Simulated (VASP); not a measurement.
**InGaAs2: single point with r2SCAN**

InGaAs2:

```xyz
4
Lattice="2.1543 1.2438 6.8182 -2.1543 1.2438 6.8182 0.0000 -2.4876 6.8182" Properties=species:S:1:pos:R:3 pbc="T T T"
Ga    2.1543    1.2438    6.8215
In    0.0000    0.0000   10.2429
As    0.0000    0.0000    7.5681
As    0.0000    0.0000   17.9816
```

The cell was built by a generator and needn't be a form met in nature.

The cell isn't the ideal one: biaxial_xy strain +3.4%.

```
Program             : VASP 6.6.1
Task                : single point
Functional          : r2SCAN
Potentials or basis : VASP PAW PBE potentials, release 64 (Ga_d, In_d, As)
Cutoff              : 520 eV
k mesh              : 8 × 8 × 8
Occupations         : fermi-dirac, width 0.02 eV
Spin                : no spin polarisation
```

```json
{
  "Pressure": "-3.5 GPa",
  "Largest force": "0.008 eV/Å",
  "Band gap on the k mesh": "0.14 eV, direct"
}
```

Forces on the atoms (eV/Å):
```
Ga   0.000  0.000 -0.008
In   0.000  0.000 -0.005
As   0.000  0.000  0.007
As   0.000  0.000  0.005
```

Stress tensor (GPa, compression positive):
```
-4.40  0.00  0.00
 0.00 -4.40  0.00
 0.00  0.00 -1.77
```

Levels at points of the mesh, in eV from the valence-band top:
```tsv
k point	band 15	band 16	band 17	band 18	band 19	band 20	band 21	band 22
(0.00, 0.00, 0.00)	-1.14	-0.37	0.00	0.00	0.14	1.07	3.95	3.95
(0.50, 0.00, 0.00)	-2.75	-2.63	-1.96	-1.58	2.05	2.81	4.72	4.95
(0.50, 0.50, 0.00)	-2.40	-2.19	-0.91	-0.88	1.10	1.91	2.22	4.93
(0.50, 0.50, 0.50)	-0.87	-0.87	-0.44	-0.44	0.66	1.81	4.50	4.50
```

It took 19 min on 1 thread of Intel(R) Xeon(R) Platinum 8488C (Sapphire Rapids), on a shared host, peak memory 0.56 GiB.

Caveat: the PAW data sets were made with another functional, which shifts forces and pressure a little; spin-orbit coupling is left out, which moves the levels of the heavy elements. A k mesh can miss the band edges.
